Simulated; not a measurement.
Theory: DFT PBE, scalar-relativistic, plane waves, PAW. All cells share a 420 eV cutoff and Γ-centred k meshes spaced at most about 0.3 Å⁻¹ (about 0.25 or finer for metals, 2π included). Spin is collinear.

All energies are static (0 K, no zero-point motion).

Two relaxed structures of CsGd3S:

A. (parallel moments up to 7.1 μB)

```
Cs Gd S
1.0
     5.61703    0.00000    0.00000
     0.00000    5.61703    0.00000
     0.00000    0.00000    5.61703
Cs Gd S
1 3 1
Direct
  0.00000 0.00000 0.00000
  0.00000 0.50000 0.50000
  0.50000 0.50000 0.00000
  0.50000 0.00000 0.50000
  0.50000 0.50000 0.50000
```

B. (parallel moments up to 7.1 μB)

```
Cs Gd S
1.0
     4.07551    2.35300    3.07050
    -4.07551    2.35300    3.07050
     0.00000   -4.70599    3.07050
Cs Gd S
1 3 1
Direct
  0.41309 0.41309 0.41309
  0.93051 0.93051 0.48283
  0.48283 0.93051 0.93051
  0.93051 0.48283 0.93051
  0.99303 0.99303 0.99303
```

Question: Which would you expect to be lower, and how large is the difference?

Answer: B is lower, by 15 meV/atom. A has the antiperovskite type, space group Pm-3m (No. 221), 35.4 Å³/atom and no gap on its mesh; B has space group R3m (No. 160), 35.3 Å³/atom and no gap. Counting Cs or Gd atoms around S (for each partner element, those within 1.25 times its shortest distance or 1.15 times the sum of covalent radii, where it is the nearest in units of that sum or under 1.3; a plus sign parts groups by distance over the sum of covalent radii), A has S 6 and B has S 6+1+3. In A, around Cs lie 12 Gd at 3.97 Å; around Gd lie 2 S at 2.81 Å, 4 Cs at 3.97 Å and 8 Gd at 3.97 Å; S is surrounded by 6 Gd at 2.81 Å. In B, around Cs lie 12 Gd at 3.78–4.10 Å and 1 S at 3.87 Å; Gd has 2 S at 2.83–2.87 Å, 2 Gd at 3.65 Å, 4 Cs at 3.78–4.10 Å and 4 Gd at 3.89 Å; S has 6 Gd at 2.83–2.87 Å, 1 Cs at 3.87 Å and 3 Cs at 4.77 Å. Both come from invented guesses.

The k mesh leaves some 4 meV/atom of noise in the energy of each metallic cell. The 4f shell of Gd is treated without a Hubbard U, which places its levels poorly. The magnetic state reached may not be the lowest. Cells relaxed within their symmetry can be saddle points. Some candidate types were left out of the draw beforehand, so a known form may be missing.
